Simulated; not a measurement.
Level of theory: DFT PBE, scalar-relativistic, plane waves, PAW. Settings: cutoff 420 eV, Γ-centred meshes spaced at most about 0.3 Å⁻¹, and about 0.25 Å⁻¹ or finer for metals (2π included), Gaussian smearing. No spin polarisation.

All energies are static (0 K, no zero-point motion).

Problem. Order these relaxed structures of ZrNb2N3 by energy, lowest first, with the energy over the lowest of them.
A.

Space group Immm (No. 71). a = 3.153 Å, b = 4.465 Å, c = 9.593 Å, α = 90.00°, β = 90.00°, γ = 90.00°
| atom | site | symmetry | x | y | z |
| --- | --- | --- | --- | --- | --- |
| Zr | 2a | mmm | 0.0000 | 0.0000 | 0.0000 |
| Nb | 4i | mm2 | 0.0000 | 0.0000 | 0.6755 |
| N | 4j | mm2 | 0.5000 | 0.0000 | 0.8361 |
| N | 2d | mmm | 0.0000 | 0.5000 | 0.0000 |

B.

Space group P-6m2 (No. 187). a = 3.011 Å, b = 3.011 Å, c = 8.696 Å, α = 90.00°, β = 90.00°, γ = 120.00°
```json
{"atom": "Zr", "site": "1a", "symmetry": "-6m2", "x": "0.0000", "y": "0.0000", "z": "0.0000"}
{"atom": "Nb", "site": "2g", "symmetry": "3m.", "x": "0.0000", "y": "0.0000", "z": "0.3351"}
{"atom": "N", "site": "2h", "symmetry": "3m.", "x": "0.3333", "y": "0.6667", "z": "0.1763"}
{"atom": "N", "site": "1d", "symmetry": "-6m2", "x": "0.3333", "y": "0.6667", "z": "0.5000"}
```

Solution. A (0 meV/atom), B (31 meV/atom). Counting N atoms around Nb and Zr (those within 1.25 times the shortest such distance or 1.15 times the sum of covalent radii, 1.27 where that leaves under three): A has Zr 6, Nb 6; B has Zr 6, Nb 6. Both come from invented guesses. The lowest form computed isn't among them: it has space group R-3m (No. 166), 11.2 Å³/atom and lies 39 meV/atom below the best shown.

Cells relaxed within their symmetry can be saddle points. Some structure types and database cells were kept out of the candidates from the start, so a known form may be missing.
